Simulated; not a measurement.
An input:

```yaml
crystal:
  lattice:
    - [2.8982529625, 0.0, 0.0]
    - [-1.4491264812, 2.5099606921, 0.0]
    - [0.0, 0.0, 5.1660089926]
  atoms:
    - { symbol: Mo, position: [0.3333333333, 0.6666666667, 0.25] }
    - { symbol: Mo, position: [0.6666666667, 0.3333333333, 0.75] }
hamiltonian:
  xc: blyp
  pseudopotentials:
    kind: paw
    paw:
      Mo: "pseudopotentials/Mo.paw"
basis:
  ecutwfc: 420
  fft_grid_basis: typed
kpoints:
  mp_grid: { grid: [15, 15, 7], shift: [0, 0, 0] }
magnetization:
  spin_polarized: false
scf:
  occupations: { method: fermi_dirac, width: 0.1 }
  lower_state_search: "off"
output:
  stress: true
```

Output

```
Engine: dft, x86_64-unknown-linux-gnu
Pseudopotentials: kind: paw
Pseudopotential: Mo, paw, valence charge 14, recommended cutoff 420 eV (normal) 
Functional definition: BLYP
  parameter beta = 0.0042
  parameter a = 0.04918
  parameter b = 0.132
  parameter c = 0.2533
  parameter d = 0.349
  exchange = b88_x(beta = beta)
  correlation = lyp_c(a = a, b = b, c = c, d = d)
Crystal: 2 atoms, lattice volume = 37.580 Å³
Basis set: ecut = 420 eV, 725 PW (Γ), exchange–correlation on 40×40×72 points (8 copies of the dense FFT grid, shifted against one another)
Bands: 18, of which v1, the nominal top of the filled ones, is band 14 counted from 1 (13 counted from 0)
Symmetry: 24 space group operations
Space group: P63/mmc (ITA 194), of the structure as read, at distance tolerance 3.3e-5 Å
k-points: 108 of 1575
Non-local potential: Mo, projectors of the file, l = 0: 3, l = 1: 2, l = 2: 2, l = 3: 1
PAW form: soft (Blöchl's): semilocal exchange-correlation on the pseudo side does not see the compensation charge
PAW frozen core: Mo, regenerated for the run's functional, and the local potential with it (the file was generated under x = pbe(κ = 0.804, μ = 0.2195149727645171), c = pbe(β = 0.06672455060314922))
PAW one-centre angular grid: Mo, 590 points (default); XC on 64 Gauss nodes
Initial density: superposition of atomic densities (neutral atoms: chi_scale 0, normalization atom), corrected by the library's trained network
Initial wavefunctions: pseudopotential atomic-orbital guess
Functional: x = b88, c = lyp
SCF iter   1: F=—  HF=-9937.159478 eV  |F-HF|=—  |Δ(HF+E_count)|=         —  Δρ=1.43e-2  dr2=9.82e-2  ethr=1.77e-3  ⟨swp⟩=5.1  Hψ=8794  notcnv=0
SCF iter   2: F=—  HF=-9937.137374 eV  |F-HF|=—  |Δ(HF+E_count)|=   2.21e-2  Δρ=7.51e-3  dr2=2.65e-2  ethr=3.51e-4  ⟨swp⟩=1.9  Hψ=3062  notcnv=0
SCF iter   3: F=—  HF=-9937.131460 eV  |F-HF|=—  |Δ(HF+E_count)|=   5.91e-3  Δρ=1.60e-3  dr2=9.45e-4  ethr=9.45e-5  ⟨swp⟩=2.0  Hψ=2606  notcnv=0
SCF iter   4: F=—  HF=-9937.131519 eV  |F-HF|=—  |Δ(HF+E_count)|=   5.88e-5  Δρ=2.98e-4  dr2=2.65e-5  ethr=3.38e-6  ⟨swp⟩=2.0  Hψ=2580  notcnv=0
SCF iter   5: F=—  HF=-9937.131535 eV  |F-HF|=—  |Δ(HF+E_count)|=   1.67e-5  Δρ=5.44e-5  dr2=9.85e-7  ethr=9.48e-8  ⟨swp⟩=2.0  Hψ=2548  notcnv=0
SCF iter   6: F=-9937.131536 eV  HF=-9937.131536 eV  |F-HF|=2.15e-8  |Δ(HF+E_count)|=   7.15e-7  Δρ=1.23e-5  dr2=4.57e-8  ethr=3.57e-10  ⟨swp⟩=4.3  Hψ=7021  notcnv=0
SCF 1 converged in 6 iterations: F = -9937.131536 eV  dr2 = 4.57e-8
SCF converged after 6 iterations
Free energy (F): -9937.131536 eV
Harris-Foulkes:  -9937.131536 eV  (|F-HF|=2.15e-8)
Internal energy: -9937.029252 eV  (E = F + TS)
E sigma→0 (E₀):  -9937.080394 eV
Entropy (-TS):   -0.102284 eV (-51.142 meV/atom)
Fermi energy:    17.203668 eV
--- Per-component energies (eV) ---
  E_band       = -204.025064
  E_kinetic    = 872.890684
  E_local      = -1851.464955  (includes V_loc(G=0)·N_el)
  E_nonlocal   = 286.366376
  E_hartree    = 609.137537
  E_xc         = -356.515762
  E_vxc        = -443.792681  (∫ρ·V_xc dr)
  E_paw        = -6435.039539  (= ΣΔE_a)
  E_vpaw       = -286.307106  (= ΣTr[D̂ρ^β])
  E_aug_tail   = 0.000065  (compensation charges beyond the density's cutoff)
  E_ewald      = -3062.580557
  E_core_change = 0.176900  (= ΣΔE_core)
  E_smearing   = -0.102284  (= −TS)
  E_closure    = -0.000000  (closes the sum)
  Σ components = -9937.131536   (vs F -9937.131536, Δ=0.00e0)
--- Stress (GPa, compression-positive) ---
      -20.271435       0.000000       0.000000
        0.000000     -20.271435      -0.000000
        0.000000      -0.000000     -16.470628
  P = ⅓ Tr σ = -19.0045 GPa (-190.045 kbar)
```

The BLYP equation of state behind this (2 atoms in its input) needed 1.2 s on 2 threads of Intel Xeon Platinum 8559C (Emerald Rapids). The host was shared, so the time is rough. The program was a development build.
